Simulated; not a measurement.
## LaAg: pressure and energy above zero pressure cell as volume per atom varies

Plane-wave density functional theory, PAW datasets, Gaussian smearing 0.05 eV: one cell with all forces under 0.002 eV/angstrom; stress (xx yy zz yz xz xy) and pressure positive in compression; spin moments; energy counted from the lowest of this functional's runs near zero pressure. The results are calculated, by an electronic-structure code.

Cell of the first row (space group Pm-3m, No. 221):
```
LaAg
1.0
      3.6996     0.0000     0.0000
      0.0000     3.6996     0.0000
      0.0000     0.0000     3.6996
La Ag
1 1
Direct
  0.00000 0.00000 0.00000
  0.50000 0.50000 0.50000
```

Settings of every row: functional PBEsol; exact exchange fraction 0; fraction rule fixed; exchange screening 0 Å⁻¹; dispersion none; spin treatment none; moment partition spheres; spin axis none; wave cutoff 420 eV; k mesh 8x8x8; SCF start atoms; lower state search light; symmetry use detected.

Atom first moment, atom hubbard u: 0 on all atoms.

Limits: no spin-orbit coupling, which matters for these elements.

| row | volume per atom (Å³) | pressure (GPa) | energy above zero pressure cell (meV per atom) |
| --- | --- | --- | --- |
| 1 | 25.317 | 2.63 | 8.4 |
| 2 | 25.845 | 1.24 | 2.02 |
| 3 | 26.372 | 0 | 0 |
| 4 | 26.472 | ? | ? |
| 5 | 26.579 | -0.45 | 0.29 |
| 6 | 26.9 | -1.13 | 1.88 |
| 7 | 27.427 | -2.14 | 7.27 |

Question: what pressure and energy above zero pressure cell should row 4 give?

Worked fit of pressure. Take u = (V_r/V)^(2/3) − 1 with V_r = 26.476 Å³ an atom, which is twice the finite (Eulerian) strain; such expansions in the strain, on which the Birch-Murnaghan equation of state is built, carry the rest volume and the bulk modulus. The shown rows have u = 0.03029, 0.01621, 0.00263, -0.00259, -0.01054, -0.02325. Least squares give pressure = −0.232 + 87.41 × u + 231 × u² GPa; a straight line predicts inner rows, each left out in turn, worse (root mean square 0.063 against 0.0067 GPa). The rows lie off it by 0.00, -0.01, 0.00, 0.01, 0.00, 0.00. The pressure vanishes at u = 0.0026, or V = 26.37 Å³ an atom, and there the bulk modulus at fixed shape and fractions is B = −V dP/dV = (2/3)(1 + u) dP/du = 59.2 GPa. The withheld row has u = 0.0001, so the fit gives −0.232 + 87.41 × (0.0001) + 231 × (0.0001)² = -0.22 GPa.

The calculation gave -0.22 GPa. The fit meets it to the printed digit.

Worked fit of energy above zero pressure cell. Take u = (V_r/V)^(2/3) − 1 with V_r = 26.476 Å³ an atom, which is twice the finite (Eulerian) strain; such expansions in the strain, on which the Birch-Murnaghan equation of state is built, carry the rest volume and the bulk modulus. The shown rows have u = 0.03029, 0.01621, 0.00263, -0.00259, -0.01054, -0.02325. Least squares give energy above zero pressure cell = 0.071 − 56.92 × u + 10907 × u² + 1640 × u³ meV per atom; a parabola predicts inner rows, each left out in turn, worse (root mean square 0.01 against 0.0044 meV per atom). All shown rows lie on it to the printed digit. Its lowest point lies at u = 0.0026, or V = 26.37 Å³ an atom, and the curvature there gives the bulk modulus at fixed shape and fractions, B = (4/9)(1 + u)² E″(u)/V = 59.3 GPa. The withheld row has u = 0.0001, so the fit gives 0.071 − 56.92 × (0.0001) + 10907 × (0.0001)² + 1640 × (0.0001)³ = 0.07 meV per atom.

The calculation gave 0.07 meV per atom. The fit meets it to the printed digit.

Run times: 7 timed runs behind this (PBEsol single point; inputs of 2 atoms) needed 0.77 to 0.8 s of wall time each (median 0.79 s), on 4 threads of Arm Neoverse V1. Launch command: `dft run input.yaml --threads 4 --pin off --max-ram 6144MiB --backend cpu --events-out ev --progress --plain --runs-dir out`. The hosts were shared, and the program was a development build.
